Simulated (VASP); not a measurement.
Runs of VASP 6.6.1 on SrZrO3. The structure is cubic, space group Pm-3m (No. 221). The conventional cell has a = 4.123 Å, b = 4.123 Å, c = 4.123 Å, α = 90.00°, β = 90.00°, γ = 90.00°. Sr (site symmetry m-3m) has 12 O at 2.92 Å as nearest neighbours. Zr (site symmetry m-3m) has 6 O at 2.06 Å as nearest neighbours. Around O (site symmetry 4/mmm) lie 2 Zr at 2.06 Å. The cell was built by a generator and needn't be a form met in nature.

```tsv
task	level	spin	cell	k mesh	cutoff (eV)	grid for exact exchange (PRECFOCK)	screening parameter	gap on the mesh (eV)	pressure (GPa)	moment (μB)
electrostatic potential	PBEsol	off	Pm-3m, 14.02 Å³/atom	8 × 8 × 8	520	-	-	3.30	1.3	-
relaxation of cell and atoms	PBEsol+D4	off	relaxed	8 × 8 × 8	550	-	-	3.30	0.0	-
band structure	PBEsol	non-collinear, zero start, SOC	Pm-3m, 14.02 Å³/atom	8 × 8 × 8	520	-	-	-	1.3	0.00
electrostatic potential	PBEsol	non-collinear, zero start, SOC	Pm-3m, 14.02 Å³/atom	8 × 8 × 8	520	-	-	-	1.3	0.00
electrostatic potential	PBEsol+D4	off	Pm-3m, 14.02 Å³/atom	8 × 8 × 8	550	-	-	3.30	0.0	-
band structure	PBEsol	off	Pm-3m, 14.02 Å³/atom	8 × 8 × 8	520	-	-	3.30	1.3	-
electrostatic potential	HSE06	off	Pm-3m, 14.02 Å³/atom	6 × 6 × 6	520	Fast	0.2 1/A	(a)	2.2	-
band structure	PBEsol+D4	off	Pm-3m, 14.02 Å³/atom	8 × 8 × 8	550	-	-	3.30	0.0	-
```

Alike in all rows: potentials or basis VASP PAW PBE potentials, release 64 (Sr_sv, Zr_sv, O); smearing gaussian 0.02 eV.

Fill in the values left out.

(a) 4.92.

Caveats: the PAW data sets were made with another functional, which shifts forces and pressure a little.

A k mesh can miss the band edges, and rows without SOC leave out spin-orbit coupling on Sr, Zr.

Timing: 8 timed runs behind this (inputs of 5 atoms) needed 42 s to 1.8 h of wall time each (median 2.2 min), on one MPI rank of Intel Xeon Platinum 8488C (Sapphire Rapids). For example: PBEsol band structure, 1.9 min; PBEsol+D4 cell relaxation, 2 min; PBEsol+D4 band structure, 2.4 min; PBEsol band structure with spin-orbit coupling, 9.9 min. Launch command of the longest: `mpirun -np 1 vasp_std > vasp.out`. Each time covers all that its run computed. The hosts were shared with other jobs.
